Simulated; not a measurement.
PAs (puckered monolayer), relaxed with r2SCAN: 5 runs, each a calculation of independent-particle optics. In-plane lattice: a = 4.702 Å, b = 3.472 Å, γ = 90.0°; thickness between the outer nuclei 2.34 Å. P is surrounded by 1 P at 2.22 Å and 2 As at 2.35 Å; As is surrounded by 2 P at 2.35 Å and 1 As at 2.50 Å. Simulation only: spin-unpolarised, and no claim that this is the phase found in nature.

```yaml
crystal:
  lattice:
    - [4.70225, 0.00000, 0.00000]
    - [0.00000, 3.47161, 0.00000]
    - [0.00000, 0.00000, 28.04329]
  atoms:
    - { symbol: P, position: [0.06979, 0.00000, 0.37648] }
    - { symbol: As, position: [0.40501, 0.50000, 0.38045] }
    - { symbol: As, position: [0.59499, 0.50000, 0.29707] }
    - { symbol: P, position: [0.93021, 0.00000, 0.30104] }
```
The sheet repeats along a and b alone.

On meshes this coarse, single peaks can be features of the mesh. No local fields, no excitons; the zone sum runs over the cells of the mesh, and ε∞ includes the bands left out of the spectrum. Up to four peaks are listed, those above 15 % of the tallest and inside the complete range; the four can differ from row to row. Rows marked drawn have settings drawn at random (some not listed).

```
functional  k mesh  broadening (eV)    scissors (eV)  range (eV)  settings  direct gap on the mesh before scissors (eV)  ε∞ xx  ε∞ yy  ε∞ zz  complete up to (eV)  tallest peaks of mean ε₂ (eV)
       PBE   4×6×1              0.1             0.00        0–12    chosen                                         0.96   4.19   3.62   2.27                 12.0            3.35 4.10 4.60 4.85
    r2SCAN   4×6×1              0.1             0.00        0–12    chosen                                         1.15   3.64   3.25   2.15                 12.0            2.90 3.65 4.50 5.35
       PBE   4×6×1              0.1  0.64 (to HSE06)        0–12    chosen                                         0.96   3.54   3.24   2.14                 12.0            3.90 4.00 4.70 5.25
    r2SCAN   4×4×1             0.15             1.00        2–20     drawn                                         1.15   2.99   2.82   1.99                 20.0            2.40 3.20 4.60 5.40
       PBE   4×4×1             0.15             2.50        0–15     drawn                                         0.96   2.69   2.60   1.89                 15.0            3.60 4.40 5.80 6.60
```

A sheet's ε refers to the whole height of the cell: ε − 1 falls as one over that height, zz lacks the depolarisation, and means are over the plane.

The runs are scalar-relativistic, without spin-orbit coupling.

Time and hardware: 5 timed runs behind this (inputs of 4 atoms) took 32 to 71 s of wall time each (median 41 s), on 2 threads of AMD EPYC 7R13 (Zen 3). Launch command: `dft run input.yaml --threads 2 --pin off --max-ram 20275MiB --backend cpu --events-out ev --progress --plain --runs-dir out`. The hosts were shared, so the times are rough. The program was a development build.
